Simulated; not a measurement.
All numbers below come from DFT PBE, scalar-relativistic, plane waves, PAW. All cells share a 420 eV cutoff and Γ-centred k meshes spaced at most about 0.3 Å⁻¹ (about 0.25 or finer for metals, 2π included). No spin polarisation.

Temperature and zero-point effects are left out.

Two forms of Si4Ni3Pt were relaxed alike.

A.

Space group R3:H (No. 146). a = 6.561 Å, b = 6.561 Å, c = 8.003 Å, α = 90.00°, β = 90.00°, γ = 120.00°
| atom | site | symmetry | x | y | z |
| --- | --- | --- | --- | --- | --- |
| Si | 9b | 1 | 0.9046 | 0.3081 | 0.4395 |
| Si | 3a | 3. | 0.0000 | 0.0000 | 0.6698 |
| Ni | 9b | 1 | 0.1025 | 0.7071 | 0.5536 |
| Pt | 3a | 3. | 0.0000 | 0.0000 | 0.3509 |

B.

Space group P4mm (No. 99). a = 4.576 Å, b = 4.576 Å, c = 4.819 Å, α = 90.00°, β = 90.00°, γ = 90.00°
```tsv
atom	site	symmetry	x	y	z
Si	2c	2mm.	0.0000	0.5000	0.8486
Si	1a	4mm	0.0000	0.0000	0.1656
Si	1b	4mm	0.5000	0.5000	0.1539
Ni	2c	2mm.	0.0000	0.5000	0.3321
Ni	1b	4mm	0.5000	0.5000	0.6597
Pt	1a	4mm	0.0000	0.0000	0.6592
```

**Question.** Which would you expect to be lower, and how large is the difference?

**Answer.** B is lower, by 92 meV/atom. A has space group R3 (No. 146), 12.4 Å³/atom and no gap on its mesh; B has space group P4mm (No. 99), 12.6 Å³/atom and no gap. Counting Si atoms around Ni and Pt (those within 1.25 times the shortest such distance or 1.15 times the sum of covalent radii), A has Ni 7, Pt 7 and B has Ni 6, Pt 6. Both come from invented guesses. Shaken at random and relaxed again, B came back. The lowest form computed isn't among them: it has space group Pmm2 (No. 25), 12.5 Å³/atom and lies 10 meV/atom below the best shown. Checks on B: no imaginary mode on a 2×2×2 q mesh.

These runs have no spin–orbit coupling, which can matter for Pt. Cells without such a test can be saddle points. Some structure types and database cells were kept out of the candidates from the start, so a known form may be missing.
